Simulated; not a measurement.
# SnH$_{2}$ (I4_1/amd) at 2 levels of theory

One geometry, relaxed with PBE; plane waves with PAW potentials, scalar-relativistic. No spin polarisation. Gaps are the least over mesh and band path; pressure is positive in compression.

```
Sn H
1.0
    -2.48815    2.48815    3.44582
     2.48815   -2.48815    3.44582
     2.48815    2.48815   -3.44582
Sn H
2 4
Direct
  0.75000 0.25000 0.50000
  0.00000 0.00000 0.00000
  0.44474 0.44474 0.00000
  0.19474 0.69474 0.50000
  0.30526 0.80526 0.50000
  0.55526 0.55526 0.00000
```

```
level  cutoff (eV)    k mesh  gap (eV)  pressure (GPa)
  PBE          420  10×10×10      0.01             0.0
```

Task: What comes out on the same cell with r2SCAN?

Result:
```tsv
level	cutoff (eV)	k mesh	gap (eV)	pressure (GPa)
r2SCAN	500	10×10×10	0.05	-1.4
```

It was reached by relaxing an invented guess, and it needn't be the stable form of this composition.

Run times: 4 of the runs behind this (inputs of 6 atoms) needed 13 s to 2.3 min of wall time each, on one thread of Arm Neoverse V1. The hosts were shared with other jobs. The program was a development build.
